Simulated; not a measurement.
# Ge: the cost of one run

Program: an electronic-structure code. Level of theory: DFT PBE, scalar-relativistic, plane waves, PAW. These are calculated values, not measurements.

**1. The starting structure**

The structure is tetragonal, space group P4_2/mmc (No. 131). Conventional cell: a = 3.493 Å, b = 3.493 Å, c = 6.584 Å, α = 90.00°, β = 90.00°, γ = 90.00°. Ge (site symmetry mmm) is surrounded by 4 Ge at 2.40 Å. Ge (site symmetry -4m2) has 4 Ge at 2.40 Å as nearest neighbours.

Structure file:

```cif
data_structure
_symmetry_space_group_name_H-M 'P4_2/mmc'
_symmetry_Int_Tables_number 131
_cell_length_a 3.4932
_cell_length_b 3.4932
_cell_length_c 6.5842
_cell_angle_alpha 90.000
_cell_angle_beta 90.000
_cell_angle_gamma 90.000
_cell_volume 80.34
loop_
_atom_site_label
_atom_site_type_symbol
_atom_site_symmetry_multiplicity
_atom_site_Wyckoff_symbol
_atom_site_fract_x
_atom_site_fract_y
_atom_site_fract_z
_atom_site_occupancy
Ge1 Ge 2 c 0.00000 0.50000 0.00000 1
Ge2 Ge 2 e 0.00000 0.00000 0.25000 1
```

Recipe of the guess: 4-connected net of one element (P4_2/mmc, No. 131). Lengths come from tabulated atomic sizes and are only a guess.

**2. The guess as it stands, on a coarse mesh**

Input file input.yaml:

```yaml
crystal:
  lattice:
    - [3.49316964, 0.0, 0.0]
    - [0.0, 3.49316964, 0.0]
    - [0.0, 0.0, 6.58415244]
  atoms:
    - { symbol: Ge, position: [0.0, 0.5, 0.0] }
    - { symbol: Ge, position: [0.5, 0.0, 0.5] }
    - { symbol: Ge, position: [0.0, 0.0, 0.25] }
    - { symbol: Ge, position: [0.0, 0.0, 0.75] }
basis:
  ecutwfc: 420
kpoints:
  mp_grid: { grid: [6, 6, 4] }
hamiltonian:
  xc: pbe
scf:
  occupations: { method: gaussian, width: 0.1 }
  lower_state_search: "off"
output:
  forces: true
  stress: true
  eigenvalues: true
```

The run is started by

```
$ dft run input.yaml --threads 1 --pin off --max-ram 2560MiB --backend cpu --events-out ev --progress --plain --runs-dir out
```

**Question.** How long does this run take on 1 thread of Arm Neoverse V2, shared host, and how much memory does it need?

About 3.4 s, with a peak of 0.34 GiB.
